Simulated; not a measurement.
## A plane-wave run on Ba2CaTeO6

input.yaml

```yaml
crystal:
  lattice:
    - [0.06211883, 4.28053581, 4.23292698]
    - [4.29246987, 0.04684727, 4.24819854]
    - [4.31559971, 4.3189372, 0.02371744]
  atoms:
    - { symbol: Ba, position: [0.222472, 0.23831, 0.229224] }
    - { symbol: Ba, position: [0.791842, 0.766316, 0.704176] }
    - { symbol: Ca, position: [0.99342, 0.95936, 0.038759] }
    - { symbol: Te, position: [0.512454, 0.519996, 0.47195] }
    - { symbol: O, position: [0.675002, 0.280276, 0.297224] }
    - { symbol: O, position: [0.27672, 0.692597, 0.293622] }
    - { symbol: O, position: [0.284035, 0.742001, 0.736209] }
    - { symbol: O, position: [0.730476, 0.265301, 0.695515] }
    - { symbol: O, position: [0.248011, 0.228941, 0.739222] }
    - { symbol: O, position: [0.706107, 0.7364, 0.295599] }
kpoints:
  mp_grid: { grid: [4, 4, 4], shift: [0.5, 0.5, 0.5] }
magnetization:
  spin_polarized: false
scf:
  occupations: { method: fermi_dirac }
  lower_state_search: "off"
  max_iter: 200
hamiltonian:
  pseudopotentials: { kind: paw }
  xc: r2scan
basis:
  ecutwfc: 500
  fft_grid_basis: typed
output:
  forces: true
  stress: true
  eigenvalues: true
  populations: true
  elf: true
  write_potential: true
  volumetric_format: npy
  dos:
    e_range: [-12, 8]
    de: 0.05
    projected: { site_lists: { Ba: [Ba], Ca: [Ca], O: [O], Te: [Te] } }
checkpoint:
  read: saved_state
```

The run starts from an earlier solution of this cell. 

Parts of the output:

```
SCF iter   1: F=-24164.2336 eV  Δρ=9.64e-4  dr2=4.60e-4  dr2_τ=1.72e-3
SCF iter   2: F=-24164.2340 eV  Δρ=5.02e-4  dr2=1.16e-4  dr2_τ=1.42e-4
SCF iter   3: F=-24164.2340 eV  Δρ=2.59e-4  dr2=3.16e-5  dr2_τ=3.65e-5
SCF iter   4: F=-24164.2341 eV  Δρ=3.58e-5  dr2=1.66e-6  dr2_τ=3.27e-7
SCF iter   5: F=-24164.2341 eV  Δρ=2.20e-5  dr2=3.70e-7  dr2_τ=2.17e-7
SCF iter   6: F=-24164.2341 eV  Δρ=7.24e-6  dr2=4.56e-8  dr2_τ=1.97e-8
Free energy (F): -24164.2341 eV
Harris-Foulkes:  -24164.2341 eV  (|F-HF|=3.09e-8)
Internal energy: -24164.2341 eV  (E = F + TS)
E sigma→0 (E₀):  -24164.2341 eV
Entropy (-TS):    0.0000 eV (-0.000 meV/atom)
Fermi energy:    10.8473 eV
--- Per-component energies (eV) ---
  E_band       = -426.1178
  E_kinetic    = 1870.1457
  E_local      = -4985.8066  (includes V_loc(G=0)·N_el)
  E_nonlocal   = 151.3231
  E_hartree    = 2231.9962
  E_xc         = -1013.3503
  E_vxc        = -1245.4272  (∫ρ·V_xc dr)
  E_paw        = -17020.5369  (= ΣΔE_a)
  E_vpaw       = -754.9428  (= ΣTr[D̂ρ^β])
  E_aug_tail   = 0.0061  (compensation charges beyond the density's cutoff)
  E_vtau       = 74.5951  (kinetic-family band-sum trace: ∫τ·v_τ [+ j·A + Jᵃ·Aᵃ] dr)
  E_ewald      = -5398.0247
  E_core_change = 0.0134  (= ΣΔE_core)
  E_smearing   =  0.0000  (= −TS)
--- Stress (GPa, compression-positive) ---
        1.2321      -1.9765      -1.7737
       -1.9765       4.7553       0.0955
       -1.7737       0.0955       8.0205
  P = ⅓ Tr σ = 4.6693 GPa (46.693 kbar)
--- Löwdin populations: 10 sites ---
  site symbol       q [e]
     0     Ba      8.2360
     1     Ba      8.2332
     2     Ca      8.3111
     3     Te     13.2377
     4      O      7.1201
     5      O      7.1169
     6      O      7.1349
     7      O      7.1117
     8      O      7.1945
     9      O      7.1311
  spilling = 0.0143 (of n_electrons = 82.0000)
```

Total energies depend on the potentials used, so only differences within one code and one set of settings carry meaning.

Origin: a known structure type with other elements, at an estimated volume, so it need not be a known compound. Caveats: atoms or cell far from equilibrium.

Cost: the run behind this (10 atoms in its input) took 36 s of wall time on one thread (processor not recorded). The program was a development build.
